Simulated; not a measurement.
## Co, A15: geometry optimisation

These are results of DFT, RPBE, plane waves (420 eV) with PAW, scalar-relativistic, not measurements. The PAW files were generated under PBE, with cores re-solved for the functional.

k-point mesh 6×6×6, Fermi-Dirac smearing 0.1 eV, no spin polarisation. Cell and atoms relax.

Starting structure:

```
Co
1.0
     4.45786    0.00000    0.00000
     0.00000    4.45786    0.00000
     0.00000    0.00000    4.45786
Co
8
Direct
  0.00000 0.00000 0.00000
  0.50000 0.50000 0.50000
  0.25000 0.00000 0.50000
  0.75000 0.00000 0.50000
  0.50000 0.25000 0.00000
  0.50000 0.75000 0.00000
  0.00000 0.50000 0.25000
  0.00000 0.50000 0.75000
```

What cell does the relaxation end in?

Pm-3n with a = 4.433 Å; 10.89 Å³ per atom against 11.07 at the start (-1.7 %).

How much energy does the relaxation gain?

2.0 meV per atom.

Path of the relaxation (the plane waves are chosen anew near the end, which can shift the energy a little):

```csv
step,E − E(final) (meV/atom),V (Å³/atom),P (GPa),max force (eV/Å)
0,1.98,11.074,-3.44,0.000
1,0.26,10.968,-1.47,0.000
2,-0.16,10.890,0.05,0.000
3,0.00,10.890,0.04,0.000
```

Spin polarisation is off here; a magnetic state may lie lower.

Timing: the RPBE relaxation behind this (8 atoms in its input) took 7.3 s (wall time) on 4 threads of Arm Neoverse V2, with a peak memory of 0.52 GiB. The command was `dft run input.yaml --threads 4 --pin off --max-ram 8192MiB --backend cpu --events-out ev --progress --plain --runs-dir out`. The host was shared, so the time is rough. The program was a development build.
